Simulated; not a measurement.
Single point with PBE, with U_eff = 7.11 eV on V d (all-electron-ortho-atomic projectors), spin-orbit coupling. Cutoff 420 eV, PAW datasets, 4×4×6 Γ-centred k mesh, fermi-dirac filling (width 0.1 eV).

Computed maps in the lattice plane spanned by a (left to right, 4.98 Å, 15 points from zero) and b (bottom to top, 4.98 Å, 15 points from zero), 90° apart, at height 0.000 along c. The fields are smooth PAW ones with compensation charges, not the true ones near nuclei.

Valence density. Digits on a logarithmic scale: 0 up to 0.03 e/Å³, each further digit a factor of 1.6, 9 from 1.3 e/Å³ up:
```
999531001234589
996421013567668
654310025899865
332110137999974
111001247999963
000012236999852
001234334677531
013577643343210
025899963221000
136999974210011
347999973101123
656899852001345
986676531012469
998543210013599
999631000013699
```

The cell is VF2. Which atoms lie within 0.2 Å of this plane, and where (fractions of a and b)?

V at (0.00, 0.00), F at (0.30, 0.30), F at (0.70, 0.70). The whole cell:
```xyz
6
Lattice="4.9767 0.0000 0.0000 0.0000 4.9767 0.0000 0.0000 0.0000 3.2715" Properties=species:S:1:pos:R:3 pbc="T T T"
V     0.0000    0.0000    0.0000
V     2.4884    2.4884    1.6357
F     1.5129    1.5129    0.0000
F     3.4638    3.4638    0.0000
F     4.0013    0.9754    1.6357
F     0.9754    4.0013    1.6357
```

The state carries no moments; the state need not be the lowest.

Origin: a known structure type with other elements, at an estimated volume, so it need not be a known compound. Caveats: started without moments under time reversal, so no moment could form; the k mesh is coarse if the cell is a metal.

The run behind this (6 atoms in its input) needed 93 s on 2 threads (processor not recorded). The program was a development build.
